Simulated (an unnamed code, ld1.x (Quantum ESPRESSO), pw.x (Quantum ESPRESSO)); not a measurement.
# From atom to crystal: TM potential for beryllium

| Item | Value |
| --- | --- |
| Element | beryllium |
| Generator | ld1.x (Quantum ESPRESSO) 7.5 |
| Type | norm-conserving Troullier–Martins (Kleinman–Bylander form) |
| Functional | PBE |
| Relativity | scalar-relativistic |
| Frozen core | [He] |
| Valence charge | 2 |
| Reference configuration | 2s1 2p1 |
| Partial waves | 2s (bound): rc 1.75 bohr; 2p (bound): rc 4.15 bohr; 3d channel at 0.5 Ry: rc 4.30 bohr |
| Local potential | all-electron potential smoothed inside 3.65 bohr (lloc = -2) |
| Core correction | none |

Atomic tests: cutoffs needed: 8 Ry and 15 Ry (the cutoffs (Ry, on a coarse ladder) from which the occupation-weighted sum of valence levels, in a spherical-Bessel basis at the reference potential, stays within 10 and 1 mRy of its value at 400 Ry); ghost test: no extra level below or beside the all-electron valence levels (s, p, d, f tested) (spherical-Bessel basis up to 400 Ry, 20 bohr box); largest excitation error: +82 meV (all-electron minus pseudo) for 2s1 2p0, out of 5 test configurations.

Crystal test: bcc Be in pw.x 7.5, no spin, 18³ k-points, Fermi–Dirac smearing 0.01 Ry, cutoffs 35/140 Ry. The reference is all-electron LAPW (unnamed code) with the same functional, mesh and smearing; V0 and B0 come from Birch–Murnaghan fits to the pressures at five volumes. Errors are pseudo minus all-electron; Δ is the rms difference of the E(V) curves that follow from these fits, minima aligned, over ±6 % about the mean V0. Mesh and smearing are coarse, so the numbers serve the comparison and aren't converged zero-temperature values; the lattice is a test structure that the element need not adopt.

All-electron: a0 = 2.501 Å (V0 = 7.82 Å³/atom), B0 = 122.0 GPa.

Q: How far does the potential miss the all-electron equation of state?

A: mean pressure error (GPa): -25.51. The pressure does not cross zero within the volumes sampled, so no fit is given. The largest radius (4.30 bohr) exceeds half the bond length (2.05 bohr), so the spheres overlap, which is one possible source of error among others. This is a poor potential for the solid.

```csv
V (Å³/atom),P all-electron (GPa),P pseudo (GPa)
7.430,6.89,-24.44
7.625,3.27,-24.87
7.821,0.04,-25.20
8.017,-2.85,-25.46
8.212,-5.43,-25.64
```

Q: At the middle volume, how do free energy and pressure move when the wave cutoff is lowered (ecutrho kept at four times it)?

A:

```csv
cutoff (Ry),shift of F (meV/atom),shift of P (GPa)
16,+12.6,+0.13
21,+10.6,+0.38
28,+5.3,-0.02
```

Input at the middle volume:

```
&control
  calculation='scf', prefix='x', pseudo_dir='./', outdir='./tmp', tstress=.true., disk_io='none'
/
&system
  ibrav=0, nat=1, ntyp=1, ecutwfc=35, ecutrho=140, nbnd=8,
  occupations='smearing', smearing='fd', degauss=0.01
/
&electrons
  conv_thr=1e-09, mixing_beta=0.4, electron_maxstep=70
/
ATOMIC_SPECIES
Be 1.0 Be.UPF
CELL_PARAMETERS angstrom
  -1.25045317 1.25045317 1.25045317
  1.25045317 -1.25045317 1.25045317
  1.25045317 1.25045317 -1.25045317
ATOMIC_POSITIONS crystal
Be 0.0000 0.0000 0.0000
K_POINTS automatic
18 18 18 0 0 0
```

```bash
pw.x < Be.scf.in > Be.scf.out
```

Lines of the output:

```
Message from routine setup:
     using ibrav=0 with symmetry is DISCOURAGED, use correct ibrav instead
     lattice parameter (alat)  =       4.0929  a.u.
     unit-cell volume          =      52.7787 (a.u.)^3
     number of electrons       =         2.00
     number of Kohn-Sham states=            8
     kinetic-energy cutoff     =      35.0000  Ry
     charge density cutoff     =     140.0000  Ry
     scf convergence threshold =      1.0E-09
     Exchange-correlation= PBE
     number of k points=   195  Fermi-Dirac smearing, width (Ry)=  0.0100
     iteration #  1     ecut=    35.00 Ry     beta= 0.40
     total energy              =      -2.25152596 Ry
     estimated scf accuracy    <       0.00255848 Ry
     iteration #  2     ecut=    35.00 Ry     beta= 0.40
     total energy              =      -2.25292390 Ry
     estimated scf accuracy    <       0.00092819 Ry
     iteration #  3     ecut=    35.00 Ry     beta= 0.40
     total energy              =      -2.25299378 Ry
     estimated scf accuracy    <       0.00000080 Ry
     iteration #  4     ecut=    35.00 Ry     beta= 0.40
     total energy              =      -2.25299423 Ry
     estimated scf accuracy    <       0.00000117 Ry
     iteration #  5     ecut=    35.00 Ry     beta= 0.40
     total energy              =      -2.25299431 Ry
     estimated scf accuracy    <          1.5E-09 Ry
     iteration #  6     ecut=    35.00 Ry     beta= 0.40
     the Fermi energy is     8.8237 ev
!    total energy              =      -2.25299431 Ry
     estimated scf accuracy    <          2.6E-10 Ry
     smearing contrib. (-TS)   =      -0.00051281 Ry
     The total energy is F=E-TS. E is the sum of the following terms:
     one-electron contribution =       2.00972856 Ry
     hartree contribution      =       0.00719104 Ry
     xc contribution           =      -1.18923867 Ry
     ewald contribution        =      -3.08016242 Ry
     convergence has been achieved in   6 iterations
          total   stress  (Ry/bohr**3)                   (kbar)     P=     -252.03
     Message from routine punch:
     Nothing written, as per user request (disk_io='none')
```

The run at the middle volume (195 k-points, 6 iterations) took about 2.1 s on one core of a shared host (Neoverse-V1, 32 threads, 247 GiB, load 10).
